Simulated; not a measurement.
# GePd: the effect of functional

Crystal: GePd.

```xyz
2
Lattice="3.1717 0.0000 0.0000 0.0000 3.1717 0.0000 0.0000 0.0000 3.1717" Properties=species:S:1:pos:R:3 pbc="T T T"
Ge    0.0000    0.0000    0.0000
Pd    1.5858    1.5858    1.5858
```

The cell was built by a generator and needn't be a form met in nature.

Alike in all runs:

- Program: an electronic-structure code
- Potentials or basis: built-in PAW
- k mesh: 5 × 5 × 5
- Occupations: fermi-dirac, width 0.05 eV
- Spin: no spin polarisation

| functional | cutoff | pressure (GPa) |
| --- | --- | --- |
| LDA | 420 eV (not typed: the program's choice for these potentials) | -11.4 |
| PBE | 420 eV (not typed: the program's choice for these potentials) | -1.4 |
| PBEsol | 420 eV (not typed: the program's choice for these potentials) | -7.9 |
| RPBE | 420 eV (not typed: the program's choice for these potentials) | 1.7 |
| revPBE | 420 eV (not typed: the program's choice for these potentials) | 0.8 |
| BLYP | 420 eV (not typed: the program's choice for these potentials) | ? |
| r2SCAN | 500 eV (not typed: the program's choice for these potentials) | -5.0 |
| HSE06 | 420 eV (not typed: the program's choice for these potentials) | -5.5 |
| PBE0 | 420 eV (not typed: the program's choice for these potentials) | -5.7 |
| r2SCAN0 | 500 eV (not typed: the program's choice for these potentials) | -7.7 |

Q: What does the run with functional BLYP give?

A: Pressure 7.7 GPa.

Caveats: all runs use coarse meshes; the PAW data sets come from PBE, with cores solved anew for the run's functional, which leaves a small shift of forces and pressure (some runs); the thresholds are loose for stress (some runs).

Timing: 10 timed runs behind this (inputs of 2 atoms) took 1.1 s to 1.7 min of wall time each (median 1.6 s), on 2 threads of Arm Neoverse V1. Among them: PBE band structure, 1.1 s; BLYP band structure, 1.2 s; LDA band structure, 1.6 s; revPBE band structure, 1.6 s; PBE0 single point, 15 s; HSE06 band structure, 1.7 min. The times give a sense of scale, and aren't a controlled comparison. The hosts were shared with other jobs. The program was a development build.
